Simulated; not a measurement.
GeSe2, CdI2 type, relaxed with r2SCAN+rVV10. The symmetry is P-3m1 (No. 164, trigonal); conventional cell a = 3.598 Å, c = 6.146 Å, 22.97 Å³ an atom. Around Ge lie 6 Se at 2.56 Å; around Se lie 3 Ge at 2.56 Å.

The axes x, y and z are those of this cell:
```
CELL_PARAMETERS angstrom
3.59832 0.00000 0.00000
-1.79916 3.11624 0.00000
0.00000 0.00000 6.14616
ATOMIC_POSITIONS crystal
Ge 0.00000 0.00000 0.00000
Se 0.33333 0.66667 0.24238
Se 0.66667 0.33333 0.75762
```

Unstrained: The HSE06 gap is indirect, 0.347 eV (k = (0, 0.146, -0.133) to k = (0, 0.469, 0.359)), below the direct gap of 1.117 eV at k = (0, 0.469, 0.359). Meshes: HSE06 6×6×4. Strains are changes of length per length, and xy shears are angles. After each strain the atoms were relaxed again with r2SCAN+rVV10 within the symmetry that the strain leaves, so tilts or polar shifts that break it weren't tested; points keep the names that they have in the unstrained zone. The cell comes from a prototype generator: it can be a known phase or a hypothetical one. Spin polarisation is off.

**Question.** Apply xy shear, engineering strain (angle) +4.0 %. How far does the gap move, against the unstrained cell?

**Answer.** HSE06: the gap goes from 0.347 to 0.047 eV (-0.300 eV); the edges go from (0, 0.146, -0.133) → (0, 0.469, 0.359) to (0.155, 0.001, 1/8) → (0.466, -0.469, 0.339); so small a gap is at the limit of these settings.

**Question.** Estimate what isotropic +4.0 % on every length does to the gap.

**Answer.** HSE06: the gap goes from 0.347 to 0.618 eV (+0.271 eV); the edges go from (0, 0.146, -0.133) → (0, 0.469, 0.359) to (0, 0.169, -0.112) → (0, 0.474, 0.326).

**Question.** Apply uniaxial +0.5 % along x, other directions held. How far does the gap move, against the unstrained cell?

**Answer.** HSE06: the gap goes from 0.347 to 0.335 eV (-0.012 eV); the edges go from (0, 0.146, -0.133) → (0, 0.469, 0.359) to (0.148, 0, 0.130) → (0, 0.466, 0.354).

**Question.** Apply epitaxial +2.5 % in the xy plane, free normal strain -2.31 %. How far does the gap move, against the unstrained cell?

**Answer.** HSE06: the gap goes from 0.347 to 0.420 eV (+0.073 eV); the edges go from (0, 0.146, -0.133) → (0, 0.469, 0.359) to Γ–K (0.25) → (0, 0.456, 0.328).

**Question.** Apply epitaxial +4.0 % in the xy plane, free normal strain -5.58 %. How far does the gap move, against the unstrained cell?

**Answer.** HSE06: the gap goes from 0.347 to 0.143 eV (-0.204 eV); the edges go from (0, 0.146, -0.133) → (0, 0.469, 0.359) to Γ–K (0.18) → (0, 0.438, 0.312); so small a gap is at the limit of these settings.

The runs are scalar-relativistic, without spin-orbit coupling.

Where an edge lies off the special points, it is a point of the mesh or the k point where a search put PBE's edge or least direct gap, reused for the other functionals, whose own edges may lie a little apart.

Coordinates of k points refer to the reciprocal vectors of the primitive cell of the runs.

The meshes of the hybrids are coarse, so their gaps aren't converged to the digits shown.

Time and hardware: 6 timed runs behind this (HSE06 single point; inputs of 3 atoms) took 3.3 to 5.1 min of wall time each (median 4.5 min), on 4 threads of Intel Xeon at 2.5 GHz (Skylake/Cascade Lake). Launch command: `dft run input.yaml --threads 4 --pin off --max-ram 4608MiB --backend cpu --events-out ev --progress --plain --runs-dir out`. The hosts were shared, and the program was a development build.
